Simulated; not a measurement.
**ZrB: start and end of a relaxation**

Recipe of this trial structure of ZrB: species swapped into a database cell of TePt (R-3m, No. 166), with Zr on the Te sites and B on the Pt sites. Lengths were set from tabulated atomic sizes, so they are only a guess.

start.cif

```cif
data_structure
_symmetry_space_group_name_H-M 'R-3m:H'
_symmetry_Int_Tables_number 166
_cell_length_a 3.1246
_cell_length_b 3.1246
_cell_length_c 16.3302
_cell_angle_alpha 90.000
_cell_angle_beta 90.000
_cell_angle_gamma 120.000
_cell_volume 138.08
loop_
_atom_site_label
_atom_site_type_symbol
_atom_site_symmetry_multiplicity
_atom_site_Wyckoff_symbol
_atom_site_fract_x
_atom_site_fract_y
_atom_site_fract_z
_atom_site_occupancy
Zr1 Zr 6 c 0.00000 0.00000 0.90463 1
B1 B 6 c 0.66667 0.33333 0.96392 1
```

The calculation used DFT PBE, scalar-relativistic, plane waves, PAW. Cutoff 420 eV, Gaussian smearing, Γ-centred meshes. Cell and atoms relax first on a coarse mesh, the cell is then made exact in the group found at 0.06 to 0.08 Å, and last on a converged mesh; the steps can't lower the symmetry of their start. No spin polarisation.

end.cif

```cif
data_structure
_symmetry_space_group_name_H-M 'R-3m:H'
_symmetry_Int_Tables_number 166
_cell_length_a 3.1925
_cell_length_b 3.1925
_cell_length_c 18.9062
_cell_angle_alpha 90.000
_cell_angle_beta 90.000
_cell_angle_gamma 120.000
_cell_volume 166.88
loop_
_atom_site_label
_atom_site_type_symbol
_atom_site_symmetry_multiplicity
_atom_site_Wyckoff_symbol
_atom_site_fract_x
_atom_site_fract_y
_atom_site_fract_z
_atom_site_occupancy
Zr1 Zr 6 c 0.00000 0.00000 0.90909 1
B1 B 6 c 0.66667 0.33333 0.99970 1
```

The symmetry stays R-3m (No. 166). The volume per atom grows by 20.9 %, from 11.5 to 13.9 Å³. The shortest distance goes from 2.05 Å (Zr–B) to 1.84 Å (B–B). The ratio c/a of the conventional cell changes by a factor of 1.13.

For ZrB, the volume per atom is 13.91 Å³, the density is 6.09 g/cm³ and the energy over the elements is −0.73 eV/atom. The gap on the 12×12×12 mesh of the 4-atom cell is 0 eV (a metal).

Formation energies are uncorrected and refer to the elements' standard structures at the same level. It lies below the elements, which doesn't yet make it stable against other compounds or structures.

The last run used Gaussian smearing of 0.10 eV. A later test with randomly moved atoms came back to the same energy, though modes that don't fit the test's cell weren't probed.

Wall times with 4 atoms in the input, where recorded: PBE single point, 5.5 s; PBE cell relaxation (2 runs), 18 to 51 s each. They ran on one thread of Arm Neoverse V2. Launch command: `dft run input.yaml --threads 1 --pin off --max-ram 2560MiB --backend cpu --events-out ev --progress --plain --runs-dir out`. Each time covers all that its run computed. The hosts were shared with other jobs. The program was a development build.
